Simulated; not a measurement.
An input:

```yaml
crystal:
  lattice:
    - [3.1953078933, 0.0, 0.0]
    - [-1.5976539466, 2.7672178085, 0.0]
    - [0.0, 0.0, 5.4199915172]
  atoms:
    - { symbol: Hg, position: [0.3333333333, 0.6666666667, 0.25] }
    - { symbol: Hg, position: [0.6666666667, 0.3333333333, 0.75] }
hamiltonian:
  xc: lda
  pseudopotentials:
    kind: paw
    paw:
      Hg: "pseudopotentials/Hg.paw"
basis:
  ecutwfc: 420
  fft_grid_basis: typed
kpoints:
  mp_grid: { grid: [13, 13, 7], shift: [0, 0, 0] }
magnetization:
  spin_polarized: false
scf:
  occupations: { method: fermi_dirac, width: 0.1 }
  lower_state_search: "off"
output:
  stress: true
```

Terminal output

```
Warning: the record states the generating functional pbe (its physics header spells it `PBE`), which answers neither for hamiltonian.xc's functional nor for the lda family's — results may be inconsistent (PPs are generated against a specific XC)
Engine: dft, aarch64-unknown-linux-gnu
Pseudopotentials: kind: paw
Pseudopotential: Hg, paw, valence charge 20, recommended cutoff 420 eV (normal) 
Functional definition: SPW92
  exchange = slater_x
  correlation = pw_c
Crystal: 2 atoms, lattice volume = 47.924 Å³
Basis set: ecut = 420 eV, 955 PW (Γ)
Bands: 24, of which v1, the nominal top of the filled ones, is band 20 counted from 1 (19 counted from 0)
Symmetry: 24 space group operations
Space group: P63/mmc (ITA 194), of the structure as read, at distance tolerance 3.6e-5 Å
k-points: 84 of 1183
Non-local potential: Hg, projectors of the file, l = 0: 3, l = 1: 2, l = 2: 2, l = 3: 1
PAW form: soft (Blöchl's): semilocal exchange-correlation on the pseudo side does not see the compensation charge
PAW frozen core: Hg, regenerated for the run's functional, and the local potential with it (the file was generated under x = pbe(κ = 0.804, μ = 0.2195149727645171), c = pbe(β = 0.06672455060314922))
PAW one-centre angular grid: Hg, 590 points (default); XC on 64 Gauss nodes
Initial density: superposition of atomic densities (neutral atoms: chi_scale 0, normalization atom), corrected by the library's trained network
Initial wavefunctions: pseudopotential atomic-orbital guess
Functional: x = slater, c = lda
SCF iter   1: F=—  HF=-27044.776544 eV  |F-HF|=—  |Δ(HF+E_count)|=         —  Δρ=5.79e-3  dr2=8.67e-3  ethr=1.77e-3  ⟨swp⟩=5.4  Hψ=7635  notcnv=0
SCF iter   2: F=—  HF=-27044.774932 eV  |F-HF|=—  |Δ(HF+E_count)|=   1.61e-3  Δρ=2.82e-3  dr2=1.40e-3  ethr=2.17e-5  ⟨swp⟩=2.0  Hψ=3392  notcnv=0
SCF iter   3: F=—  HF=-27044.774563 eV  |F-HF|=—  |Δ(HF+E_count)|=   3.68e-4  Δρ=6.70e-4  dr2=6.75e-5  ethr=3.49e-6  ⟨swp⟩=2.1  Hψ=2823  notcnv=0
SCF iter   4: F=—  HF=-27044.774567 eV  |F-HF|=—  |Δ(HF+E_count)|=   3.06e-6  Δρ=7.82e-5  dr2=4.31e-6  ethr=1.69e-7  ⟨swp⟩=2.0  Hψ=3531  notcnv=0
SCF iter   5: F=—  HF=-27044.774566 eV  |F-HF|=—  |Δ(HF+E_count)|=   9.78e-8  Δρ=2.94e-5  dr2=4.60e-7  ethr=1.08e-8  ⟨swp⟩=2.3  Hψ=2960  notcnv=0
SCF iter   6: F=-27044.774566 eV  HF=-27044.774566 eV  |F-HF|=7.37e-9  |Δ(HF+E_count)|=   3.82e-8  Δρ=6.72e-6  dr2=1.99e-8  ethr=2.50e-10  ⟨swp⟩=4.0  Hψ=6750  notcnv=0
SCF 1 converged in 6 iterations: F = -27044.774566 eV  dr2 = 1.99e-8
SCF converged after 6 iterations
Free energy (F): -27044.774566 eV
Harris-Foulkes:  -27044.774566 eV  (|F-HF|=7.37e-9)
Internal energy: -27044.753722 eV  (E = F + TS)
E sigma→0 (E₀):  -27044.764144 eV
Entropy (-TS):   -0.020845 eV (-10.422 meV/atom)
Fermi energy:    13.907787 eV
--- Per-component energies (eV) ---
  E_band       = -797.948998
  E_kinetic    = 1209.684103
  E_local      = -5049.498500  (includes V_loc(G=0)·N_el)
  E_nonlocal   = 160.834903
  E_hartree    = 2151.787333
  E_xc         = -438.151297
  E_vxc        = -524.273804  (∫ρ·V_xc dr)
  E_paw        = -19311.462715  (= ΣΔE_a)
  E_vpaw       = -898.261711  (= ΣTr[D̂ρ^β])
  E_aug_tail   = 0.001703  (compensation charges beyond the density's cutoff)
  E_ewald      = -5769.101438
  E_core_change = 1.152185  (= ΣΔE_core)
  E_smearing   = -0.020845  (= −TS)
  E_closure    = 0.000000  (closes the sum)
  Σ components = -27044.774566   (vs F -27044.774566, Δ=0.00e0)
--- Stress (GPa, compression-positive) ---
       -2.532553      -0.000000       0.000000
       -0.000000      -2.532553       0.000000
        0.000000       0.000000      -3.059887
  P = ⅓ Tr σ = -2.7083 GPa (-27.083 kbar)
```

The run behind this (2 atoms in its input) took 1.9 s (wall time) on 2 threads of Arm Neoverse V1. The host was shared, and the program was a development build.
